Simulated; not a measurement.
**LaNbO4 (scheelite): equation of state and elastic constants**

One table from this session's results is given with a row withheld; the runs are named, their logs left out.

Computed with an electronic-structure code (DFT PBE, scalar-relativistic, plane waves, PAW, unless a step's input says otherwise).

1 further run of the same task is left out (it didn't finish).

### Starting point

Symmetry: I4_1/a, No. 88, tetragonal system. The conventional cell has a = 5.432 Å, b = 5.432 Å, c = 11.740 Å, α = 90.00°, β = 90.00°, γ = 90.00°. Around Nb (site symmetry -4) lie 4 O at 1.88 Å. La (site symmetry -4) has 8 O at 2.52 to 2.53 Å as nearest neighbours. O (site symmetry 1) has 1 Nb at 1.88 Å and 2 La at 2.52 to 2.53 Å as nearest neighbours.

As a file:

```
CELL_PARAMETERS angstrom
-2.71610 2.71610 5.86998
2.71610 -2.71610 5.86998
2.71610 2.71610 -5.86998
ATOMIC_POSITIONS crystal
Nb 0.25000 0.75000 0.50000
Nb 0.50000 0.50000 0.00000
La 0.75000 0.25000 0.50000
La 0.00000 0.00000 0.00000
O 0.08928 0.99315 0.41242
O 0.58073 0.67685 0.58758
O 0.74315 0.83073 0.40388
O 0.42685 0.33928 0.59612
O 0.66072 0.25685 0.08758
O 0.16927 0.57315 0.91242
O 0.00685 0.41927 0.09612
O 0.32315 0.91072 0.90388
```

This cell comes from an earlier session at PBE: 14.435 Å³/atom at 0.00 GPa, on a 6×6×6 mesh.

Volume factors to run: 0.980, 1.020, 0.960, 1.040, 1.070, 1.100, 0.945.

Set-up of the first run:

input.yaml

```yaml
crystal:
  lattice:
    - [-2.6978721409, 2.6978721409, 5.830580647]
    - [2.6978721409, -2.6978721409, 5.830580647]
    - [2.6978721409, 2.6978721409, -5.830580647]
  atoms:
    - { symbol: Nb, position: [0.25, 0.75, 0.5] }
    - { symbol: Nb, position: [0.5, 0.5, 0.0] }
    - { symbol: La, position: [0.75, 0.25, 0.5] }
    - { symbol: La, position: [0.0, 0.0, 0.0] }
    - { symbol: O, position: [0.0892758293, 0.993150848, 0.4124234546] }
    - { symbol: O, position: [0.5807273934, 0.6768523747, 0.5875765454] }
    - { symbol: O, position: [0.743150848, 0.8307273934, 0.4038750187] }
    - { symbol: O, position: [0.4268523747, 0.3392758293, 0.5961249813] }
    - { symbol: O, position: [0.6607241707, 0.256849152, 0.0875765454] }
    - { symbol: O, position: [0.1692726066, 0.5731476253, 0.9124234546] }
    - { symbol: O, position: [0.006849152, 0.4192726066, 0.0961249813] }
    - { symbol: O, position: [0.3231476253, 0.9107241707, 0.9038750187] }
basis:
  ecutwfc: 420
  ecutrho_ratio: 4
kpoints:
  mp_grid: { grid: [6, 6, 6] }
hamiltonian:
  xc: pbe
scf:
  occupations: { method: gaussian, width: 0.05 }
output:
  forces: true
  stress: true
  eigenvalues: true
relax:
  f_tol: 0.01
  max_steps: 40
  cell: { stress_tol: 0.1, fix: [volume] }
```

On the command line:

```bash
> dft run input.yaml --threads 4 --pin off --max-ram 8192MiB --backend cpu --events-out ev --progress --plain --runs-dir out
```

Among the steps run: At 0.980 of the relaxed volume; Scaling the volume by 1.020; Volume × 0.960; Scaling the volume by 1.040; Volume × 1.070; Volume × 1.100; Scaling the volume by 0.945.

One of the session's tables, all rows but one given; the rest of the session is left out.

It belongs to the step «The fit». 

```
volume (Å³/atom)  energy (meV/atom)  pressure (GPa)  gap (eV)
          13.641              16.08            6.76      4.16
          13.857               8.35            4.75      4.17
          14.146                  ?               ?         ?
          14.435               0.00            0.00      4.16
          14.723               1.92           -2.07      4.14
          15.012               7.38           -3.97      4.12
          15.445              21.55           -6.47      4.08
          15.878              42.02           -8.61      4.02
```

**Question.** Estimate the row for volume (Å³/atom) = 14.146.

Worked estimate for «energy (meV/atom)». A straight line through the neighbours (13.857, 8.35) and (14.435, 0.00) gives 8.35 + (0.00 − 8.35) × (14.146 − 13.857) / (14.435 − 13.857) = 4.17; a parabola fitted to 4 rows on both sides gives 2.07.

**Answer.** energy (meV/atom): 2.02; pressure (GPa): 2.27; gap (eV): 4.17. In «energy (meV/atom)» the line misses by +2.15 and the parabola by +0.05.

Wall times with 12 atoms in the input, where recorded: PBE fixed-volume relaxation (7 runs), 26 to 40 s each; PBE single point, 42 s; PBE elastic-constant run, 13 min. They ran on 4 threads of Arm Neoverse V1. The times give a sense of scale, and aren't a controlled comparison. The hosts were shared, so the times are rough. The program was a development build.
